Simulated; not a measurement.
# Structure optimisation: silicon, bcc

Theory: DFT, revPBE, plane waves (420 eV) with PAW, scalar-relativistic. The PAW files were generated under PBE, with cores re-solved for the functional.

k-point mesh 14×14×14, Fermi-Dirac smearing 0.1 eV, no spin polarisation. Cell and atoms relax.

Starting structure:

```
Si
1.0
    -1.55415    1.55415    1.55415
     1.55415   -1.55415    1.55415
     1.55415    1.55415   -1.55415
Si
1
Direct
  0.00000 0.00000 0.00000
```

**Question.** What cell does the relaxation end in?

**Answer.** Im-3m with a = 3.090 Å; 14.75 Å³ per atom against 15.02 at the start (-1.8 %).

**Question.** How much energy does the relaxation gain?

**Answer.** 1.3 meV per atom.

Cost: the revPBE relaxation behind this needed 1.8 s (wall time) on 2 threads of Arm Neoverse V1. The host was shared with other jobs. The program was a development build.
